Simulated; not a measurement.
# SrHfN2: the band gap up the ladder of functionals

An exercise on one series of results from a longer session: the logs are not shown, and one member is left open.

Program: an electronic-structure code. PAW datasets, plane waves. Values at 0 K without nuclear motion; spin polarisation is off, and the phase may be a hypothetical one.

### The cell

The cell was relaxed beforehand with r2SCAN.

The symmetry is Pmmn (No. 59, orthorhombic); a = 3.309 Å, b = 4.801 Å, c = 7.230 Å in the conventional setting, 14.36 Å³ an atom. Near Sr stand 6 N at 2.45–2.81 Å; near N stand 2 Hf at 2.17 Å and 4 Sr at 2.45–2.81 Å; near Hf stand 6 N at 2.17–2.40 Å; near N stand 4 Hf at 2.26–2.40 Å and 2 Sr at 2.61 Å.

Structure file:

```cif
data_structure
_symmetry_space_group_name_H-M 'Pmmn:1'
_symmetry_Int_Tables_number 59
_cell_length_a 3.3089
_cell_length_b 4.8013
_cell_length_c 7.2304
_cell_angle_alpha 90.000
_cell_angle_beta 90.000
_cell_angle_gamma 90.000
_cell_volume 114.87
loop_
_atom_site_label
_atom_site_type_symbol
_atom_site_symmetry_multiplicity
_atom_site_Wyckoff_symbol
_atom_site_fract_x
_atom_site_fract_y
_atom_site_fract_z
_atom_site_occupancy
Sr1 Sr 2 a 0.00000 0.00000 0.87592 1
N1 N 2 b 0.00000 0.50000 0.81024 1
Hf1 Hf 2 a 0.00000 0.00000 0.38436 1
N2 N 2 b 0.00000 0.50000 0.40289 1
```

Set-up of the first run:

input.yaml

```yaml
crystal:
  lattice:
    - [3.3088585597, 0.0, 0.0]
    - [0.0, 4.8012788659, 0.0]
    - [0.0, 0.0, 7.2303900857]
  atoms:
    - { symbol: Sr, position: [0.0, 0.0, 0.8759168363] }
    - { symbol: "N", position: [0.0, 0.5, 0.8102405682] }
    - { symbol: Sr, position: [0.5, 0.5, 0.1240831637] }
    - { symbol: "N", position: [0.5, 0.0, 0.1897594318] }
    - { symbol: Hf, position: [0.0, 0.0, 0.3843627682] }
    - { symbol: "N", position: [0.0, 0.5, 0.4028943662] }
    - { symbol: Hf, position: [0.5, 0.5, 0.6156372318] }
    - { symbol: "N", position: [0.5, 0.0, 0.5971056338] }
kpoints:
  mp_grid: { grid: [8, 6, 4] }
  band_path:
    path:
      - [[0.0, 0.0, 0.0], [0.5, 0.0, 0.0], [0.5, 0.5, 0.0], [0.0, 0.5, 0.0], [0.0, 0.0, 0.0], [0.0, 0.0, 0.5], [0.5, 0.0, 0.5], [0.5, 0.5, 0.5], [0.0, 0.5, 0.5], [0.0, 0.0, 0.5]]
      - [[0.5, 0.0, 0.0], [0.5, 0.0, 0.5]]
      - [[0.0, 0.5, 0.0], [0.0, 0.5, 0.5]]
      - [[0.5, 0.5, 0.0], [0.5, 0.5, 0.5]]
    npoints: 10
hamiltonian:
  xc: pbe
scf:
  occupations: { method: fermi_dirac, width: 0.02 }
  n_extra_bands: 6
output:
  forces: true
  stress: true
  eigenvalues: true
```

Run with:

```
dft run input.yaml --threads 2 --pin off --max-ram 29491MiB --backend cpu --events-out ev --progress --plain --runs-dir out
```

Among the steps run: PBE band path; r2SCAN; HSE06 at the same geometry; Single point with PBE+SOC; PBE0.

One table of the session follows, with a row left open; its other results are not shown here.

| level | gap (eV) |
| --- | --- |
| PBE | 0.72 |
| r2SCAN | ? |
| HSE06 | 1.61 |
| PBE+SOC | 0.70 |
| PBE0 | 2.26 |

Q: Estimate the row for r2SCAN from the others.

**Answer.** gap (eV): 1.03. In the column «gap (eV)» it lies between PBE (0.72) and HSE06 (1.61).

Meshes: PBE 8×6×4, r2SCAN 8×6×4, HSE06 4×4×2, PBE+SOC 8×6×4, PBE0 4×4×2

PBE+SOC gives the least gap, 0.70 eV, and PBE0 the largest, 2.26 eV. PBE reaches 45 % of the HSE06 value, and r2SCAN 64 %. PBE0 lies 0.65 eV above HSE06, which differs from it by screening the long-range exchange.

Caveats from the session: Warnings in the runs' records: stress scf threshold loose, stress exchange threshold loose.

Time and hardware: 5 timed runs behind this (inputs of 8 atoms) took 12 to 74 s of wall time each (median 25 s), on 2 threads of AMD EPYC 7R13 (Zen 3), plus one NVIDIA H100 GPU for 3 of the runs. For example: PBE band structure, 18 s on 2 threads; r2SCAN single point, 25 s on 2 threads; HSE06 single point, 40 s on one NVIDIA H100 GPU, with 2 threads; PBE0 single point, 74 s on one NVIDIA H100 GPU, with 2 threads. Each time covers all that its run computed. The hosts were shared, so the times are rough. The program was a development build.
